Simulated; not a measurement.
Level of theory: DFT PBE, scalar-relativistic, plane waves, PAW. Settings: cutoff 420 eV, Γ-centred meshes spaced at most about 0.3 Å⁻¹, and about 0.25 Å⁻¹ or finer for metals (2π included), Gaussian smearing. No spin polarisation.

Temperature and zero-point effects are left out.

Two relaxed structures of Hf₂PbO₃:

A.

```xyz
6
Lattice="5.5847 0.0000 0.0000 -2.7923 4.8365 0.0000 0.0000 0.0000 3.0814" Properties=species:S:1:pos:R:3 pbc="T T T"
Hf    0.0000    3.2243    0.0000
Hf    2.7923    1.6122    0.0000
Pb    0.0000    0.0000    0.0000
O     2.7923    0.0000    1.5407
O     1.3962    2.4182    1.5407
O    -1.3962    2.4182    1.5407
```

B.

```xyz
6
Lattice="2.7431 1.5838 5.1220 -2.7431 1.5838 5.1220 0.0000 -3.1675 5.1220" Properties=species:S:1:pos:R:3 pbc="T T T"
Hf    0.0000    0.0000   11.6896
Hf    0.0000    0.0000    3.6763
Pb    0.0000    0.0000    0.0000
O    -1.3716    0.7919    2.5610
O     1.3716    0.7919    2.5610
O     0.0000   -1.5838    2.5610
```

**Question.** Which is lower in energy, and by how much?

**Answer.** A is lower, by 177 meV/atom. A has space group P6/mmm (No. 191), 13.9 Å³/atom and no gap on its mesh; B has space group R-3m (No. 166), 22.3 Å³/atom and no gap. Counting O atoms around Hf and Pb (those within 1.25 times the shortest such distance or 1.15 times the sum of covalent radii; the shortest distance is added where it is long for a bond), A has Hf 6, Pb 12 from 3.2 Å and B has Hf 3, Pb 6 from 3.0 Å. The denser one is the lower, and pressure would at first widen the difference. In A, around Hf lie 6 O at 2.23 Å, 5 Hf at 3.08–3.22 Å and 3 Pb at 3.22 Å; Pb has 2 Pb at 3.08 Å, 12 O at 3.19 Å and 6 Hf at 3.22 Å; O has 4 Hf at 2.23 Å, 4 O at 2.79 Å, 2 O at 3.08 Å and 4 Pb at 3.19 Å. In B, Hf is surrounded by 3 O at 1.94 Å and 4 Pb at 3.48–3.68 Å; Pb has 6 O at 3.01 Å and 8 Hf at 3.48–3.68 Å; O is surrounded by 2 Hf at 1.94 Å, 4 O at 2.74 Å and 2 Pb at 3.01 Å. Both come from invented guesses. The lowest form computed isn't among them: it has space group P-3m1 (No. 164), 15.1 Å³/atom and lies 74 meV/atom below the best shown.

Spin–orbit coupling, which can matter for Hf and Pb, is left out. Cells relaxed within their symmetry can be saddle points. Some types were kept out of the candidates beforehand, so the set may lack a known form.
